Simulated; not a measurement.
The calculation used DFT PBE, scalar-relativistic, plane waves, PAW. All cells share a 420 eV cutoff and Γ-centred k meshes spaced about 0.3 Å⁻¹ or finer (0.25 for metals, 2π included). No spin polarisation.

These relaxed cells of Mg₂CdO₃ all derive from the rock-salt structure, more or less distorted, and differ in how Mg and Cd are arranged on its sites.

Cell 1.

```xyz
12
Lattice="2.7257 -4.7115 0.0000 2.7257 4.7115 0.0000 -1.8258 0.0000 5.1462" Properties=species:S:1:pos:R:3 pbc="T T T"
Mg   -0.9129    0.0000    2.5731
Mg    1.8128    1.5578    2.5731
Mg    1.8128   -1.5578    2.5731
Mg    2.7257    0.0000    0.0000
Cd    2.7257   -3.1334    0.0000
Cd    2.7257    3.1334    0.0000
O     0.0419   -1.4876    3.7314
O     3.5837   -1.4876    1.4148
O     0.0419    1.4876    3.7314
O     3.5837    1.4876    1.4148
O     2.5996    0.0000    3.8000
O     1.0260    0.0000    1.3462
```

Cell 2.

```xyz
12
Lattice="2.7406 -4.7318 0.0000 2.7406 4.7318 0.0000 -1.8285 0.0000 5.1168" Properties=species:S:1:pos:R:3 pbc="T T T"
Mg    1.3692   -0.8172    3.8376
Mg    2.2834    0.8172    1.2792
Mg    2.2834   -2.3541    1.2792
Mg    1.3692    2.3541    3.8376
Cd    1.3692   -3.9852    3.8376
Cd    2.2834    3.9852    1.2792
O     0.6172    0.8859    2.5172
O     3.9497    0.8859    0.0411
O     3.0354   -0.8859    2.5995
O    -0.2971   -0.8859    5.0756
O     0.4560   -2.3659    2.5584
O     1.3703    2.3659    0.0000
```

Cell 3.

```xyz
6
Lattice="-1.5881 1.5881 6.6781 1.5881 -1.5881 6.6781 1.5881 1.5881 -6.6781" Properties=species:S:1:pos:R:3 pbc="T T T"
Mg    0.0000    0.0000    4.4046
Mg    0.0000    0.0000    8.9517
Cd    0.0000    0.0000    0.0000
O     0.0000    0.0000   11.0201
O     0.0000    0.0000    2.3362
O     0.0000    0.0000    6.6781
```

Cell 4.

```xyz
6
Lattice="3.1184 0.0000 0.0000 -1.5592 2.7006 0.0000 0.0000 0.0000 7.7865" Properties=species:S:1:pos:R:3 pbc="T T T"
Mg    0.0000    1.8004    2.6764
Mg    1.5592    0.9002    5.1101
Cd    0.0000    0.0000    0.0000
O     1.5592    0.9002    1.5181
O     0.0000    1.8004    6.2683
O     0.0000    0.0000    3.8932
```

Question: Rank the orderings by energy per atom.

Answer: Cell 4 (P-3m1) is lowest; cell 1 (C2/m) lies 15 meV/atom higher, cell 2 (C2/c) lies 23 meV/atom higher and cell 3 (I4/mmm) lies 59 meV/atom higher. Cell 4, 10.9 Å³/atom, gap 1.95 eV on its mesh: around Mg lie 6 O at 2.14–2.17 Å; around Cd lie 6 O at 2.36 Å; around O on a site of symmetry 3m lie 3 Mg at 2.14 Å and 3 Cd at 2.36 Å; O on a site of symmetry -3m is surrounded by 6 Mg at 2.17 Å. Cell 1, 11.0 Å³/atom, gap 1.89 eV on its mesh: Mg on a site of symmetry 2/m is surrounded by 4 O at 2.11 Å and 2 O at 2.29 Å; Mg on a site of symmetry 2 has 6 O at 2.12–2.24 Å; Cd is surrounded by 6 O at 2.31–2.34 Å, 9 Mg at 3.13–3.15 Å and 3 Cd at 3.14–3.16 Å; around O on a site of symmetry 1 lie 4 Mg at 2.11–2.24 Å and 2 Cd at 2.33–2.34 Å; 2 more sites not described. Cell 2, 11.1 Å³/atom, gap 1.48 eV on its mesh: Mg on its first site is surrounded by 2 O at 2.08 Å and 4 O at 2.21–2.28 Å; Mg on its second site is surrounded by 6 O at 2.11–2.23 Å, 7 Mg at 3.12–3.17 Å and 5 Cd at 3.12–3.18 Å; Cd is surrounded by 6 O at 2.26–2.39 Å, 2 Cd at 3.10 Å and 10 Mg at 3.12–3.18 Å; O on a site of symmetry 1 has 4 Mg at 2.08–2.28 Å and 2 Cd at 2.31–2.39 Å; 1 more site not described. Cell 3, 11.2 Å³/atom, gap 1.14 eV on its mesh: Mg is surrounded by 1 O at 2.07 Å and 5 O at 2.25–2.27 Å; Cd is surrounded by 6 O at 2.25–2.34 Å; O on a site of symmetry 4mm has 1 Mg at 2.07 Å, 4 Mg at 2.25 Å and 1 Cd at 2.34 Å; around O on a site of symmetry 4/mmm lie 4 Cd at 2.25 Å and 2 Mg at 2.27 Å. Another cell of the search lies lower still, by 8 meV/atom.

Kohn–Sham gaps at this level usually fall short of measured ones. With atoms moved at random, cell 1 and cell 4 came back. Cell 2 and cell 3 had no clear such test and can be saddle points. Other orderings may lie lower. Some types were kept out of the candidates beforehand, so the set may lack a known form.

Time and hardware: 5 of the runs behind this (PBE cell relaxation; inputs of 6 to 12 atoms) took 49 s to 3.7 min of wall time each (median 2.9 min), on one thread of Arm Neoverse V2. Launch command: `dft run input.yaml --threads 1 --pin off --max-ram 2560MiB --backend cpu --events-out ev --progress --plain --runs-dir out`. The hosts were shared with other jobs. The program was a development build.
